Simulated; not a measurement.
All numbers below come from DFT PBE, scalar-relativistic, plane waves, PAW. Settings: cutoff 420 eV, Γ-centred meshes spaced at most about 0.3 Å⁻¹, and about 0.25 Å⁻¹ or finer for metals (2π included), Gaussian smearing. No spin polarisation.

These are static total energies at zero pressure.

Problem. Order these relaxed structures of AsSe4 by energy, lowest first, with the energy over the lowest of them.
A.

```xyz
5
Lattice="-4.3706 4.3706 1.7203 4.3706 -4.3706 1.7203 4.3706 4.3706 -1.7203" Properties=species:S:1:pos:R:3 pbc="T T T"
As    0.0000    0.0000    0.0000
Se    5.6327    2.4351    0.0000
Se   -1.2621    1.9355    1.7203
Se    2.4351    3.1085    0.0000
Se    1.9355    1.2621    1.7203
```

B.

```xyz
5
Lattice="-3.1338 3.1338 3.1338 3.1338 -3.1338 3.1338 3.1338 3.1338 -3.1338" Properties=species:S:1:pos:R:3 pbc="T T T"
As    0.0000    0.0000    0.0000
Se    1.5669    1.5669    1.5669
Se   -1.5669    1.5669    1.5669
Se    1.5669    1.5669   -1.5669
Se    1.5669   -1.5669    1.5669
```

Solution. A (0 meV/atom), B (199 meV/atom). Forms: A I4/m; B Im-3m. Counting Se atoms around As (those within 1.25 times the shortest such distance or 1.15 times the sum of covalent radii, 1.27 where that leaves under three; the shortest distance is added where it exceeds 1.18 times the sum of covalent radii): A has As 8 from 2.9 Å; B has As 8. A holds Se–Se chains (shortest 2.57 Å); in B the shortest Se–Se distance is 3.13 Å. Both come from invented guesses. Even the lowest of the cells shown lies +0.28 eV/atom against the elements.

In I4/m, Im-3m an odd number of electrons in the primitive cell allows no gap without spin; a larger cell or a magnetic state could open one. Cells relaxed within their symmetry can be saddle points. Some candidate types were left out of the draw beforehand, so a known form may be missing.
